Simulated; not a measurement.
Method: DFT PBE, scalar-relativistic, plane waves, PAW, and for the lanthanide a 4f-in-core norm-conserving potential. All cells share a 690 eV cutoff and Γ-centred k meshes spaced about 0.3 Å⁻¹ or finer (0.25 for metals, 2π included). No spin polarisation.

Relaxed structures of SmNb, with energies over the first row. Coordination counts all near atoms (those within 1.25 times the shortest distance at each site; a plus sign parts nearer from farther groups; a slash parts the counts of unlike sites).

```
#      form             sites  V (Å³/atom)        coordination  ΔE (meV/atom)
1    P4/nmm      Sm 2c; Nb 2c         25.5       Sm 13, Nb 4+5              0
2  P6_3/mmc  Sm 2a, 2c; Nb 4f         26.0  Sm 2+6/6+6, Nb 1+1            215
```

A further structure, relaxed alike:

```
CELL_PARAMETERS angstrom
3.40915 0.00000 0.00000
-1.70458 2.95241 0.00000
0.00000 0.00000 10.09582
ATOMIC_POSITIONS crystal
Sm 0.33333 0.66667 0.65828
Sm 0.66667 0.33333 0.34172
Nb 0.33333 0.66667 0.09222
Nb 0.66667 0.33333 0.90778
```

Question: Where does it fall in the ranking, and at what energy?

Answer: It falls between rows 1 and 2, 198 meV/atom above row 1, with space group P-3m1 (No. 164) and 25.4 Å³/atom. Counting all near atoms, this cell has Sm 9+3, Nb 3+3 and row 1 has Sm 13, Nb 4+5. Sm is surrounded by 3 Nb at 3.20 Å, 6 Sm at 3.41 Å and 3 Sm at 3.75 Å; around Nb lie 3 Nb at 2.71 Å, 3 Sm at 3.20 Å and 6 Nb at 3.41 Å.

Even the lowest cell shown lies +0.19 eV/atom against the elements' standard structures at this level. For metals, differences of a few meV/atom aren't resolved. Trial moments fell under 0.15 μB along the way in P4/nmm, P-3m1 and P6_3/mmc; another start might hold them. With atoms moved at random, row 1 came back. Row 2 and the further cell had no clear such test and can be saddle points. Some structure types and database cells were kept out of the candidates from the start, so a known form may be missing.

The lanthanide is trivalent by construction, without f bands, f moments or other valences. The reference runs of the other elements, and any phases without the lanthanide, used 420 eV, which shifts energies against them by under 10 meV/atom. The lanthanide's reference is the lowest of its hcp, dhcp and fcc cells.

Wall time of the runs, where recorded: PBE single point (3 runs, 4 to 8 atoms), 21 to 80 s each on one thread; PBE cell relaxation (3 runs, 4 to 8 atoms), 94 s to 3.6 min each on one thread; PBE phonon run, 5.7 min on 3 threads. They ran on Arm Neoverse V2. Launch command of the longest: `dft run input.yaml --threads 3 --pin off --max-ram 8448MiB --backend cpu --events-out ev --progress --plain --runs-dir out`. Each time covers all that its run computed. The hosts were shared, so the times are rough. The program was a development build.
